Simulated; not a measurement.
Computed with an electronic-structure code, DFT PBE, scalar-relativistic, plane waves, PAW. All cells share a 420 eV cutoff and Γ-centred k meshes spaced at most about 0.3 Å⁻¹ (about 0.25 or finer for metals, 2π included). No spin polarisation.

Each guess is relaxed in cell and atoms at zero pressure, on a coarse mesh first where it starts far from rest and then on a converged one. The steps can't lower the symmetry of the start, but it can rise. Energies are static (0 K, no zero-point motion).

Two unrelaxed guesses for Mg₂BeSeO₂:

A.

Space group Cmm2 (No. 35). a = 4.383 Å, b = 4.975 Å, c = 8.087 Å, α = 90.00°, β = 90.00°, γ = 90.00°
```
atom  site  symmetry       x       y       z
  Mg    2a       mm2  0.0000  0.0000  0.0145
  Mg    2a       mm2  0.0000  0.0000  0.3432
  Be    2b       mm2  0.5000  0.0000  0.5782
  Se    2b       mm2  0.5000  0.0000  0.2078
   O    4c       ..2  0.2500  0.7500  0.7130
```

B.

Space group Pmmm (No. 47). a = 3.496 Å, b = 3.878 Å, c = 6.674 Å, α = 90.00°, β = 90.00°, γ = 90.00°
```csv
atom,site,symmetry,x,y,z
Mg,2q,mm2,0.0000,0.0000,0.7470
Be,1f,mmm,0.5000,0.5000,0.0000
Se,1h,mmm,0.5000,0.5000,0.5000
O,1d,mmm,0.5000,0.0000,0.5000
O,1e,mmm,0.0000,0.5000,0.0000
```

Question: Where do they end, and which end is lower?

Answer: A ends lower, by 0.56 eV/atom. A: Cmm2 at 14.7 Å³/atom → P4/mmm at 12.0 Å³/atom; B: Pmmm at 15.1 Å³/atom → Pmmm at 17.3 Å³/atom. Counting O or Se atoms around Be and Mg (for each partner element, those within 1.25 times its shortest distance or 1.15 times the sum of covalent radii, where it is the nearest in units of that sum or under 1.3), the end of A has Mg 8, Be 4 and the end of B has Mg 2, Be 2. End of A. Conventional cell: a = 3.507 Å, c = 5.880 Å. Around Mg lie 4 O at 2.20 Å, 1 Mg at 2.65 Å, 4 Be at 2.81 Å and 4 Se at 2.96 Å; Be is surrounded by 4 O at 1.75 Å, 8 Mg at 2.81 Å and 2 Se at 2.94 Å; Se has 2 Be at 2.94 Å and 8 Mg at 2.96 Å; O is surrounded by 2 Be at 1.75 Å and 4 Mg at 2.20 Å. End of B. Conventional cell: a = 2.869 Å, b = 5.883 Å, c = 6.142 Å. Around Mg lie 2 O at 1.98 Å; Be has 2 O at 1.43 Å, 2 Be at 2.87 Å and 2 Se at 2.94 Å; Se has 2 Se at 2.87 Å, 2 Be at 2.94 Å, 2 O at 3.07 Å and 4 O at 3.27 Å; O on its first site has 4 Mg at 1.98 Å, 2 O at 2.87 Å and 2 Se at 3.07 Å; 1 more site not described.

Ends held by symmetry can be saddle points. No dispersion correction is applied, so the spacing and binding between layers, chains or molecules are poorly described (Pmmm), and this can change margins and order among such cells.
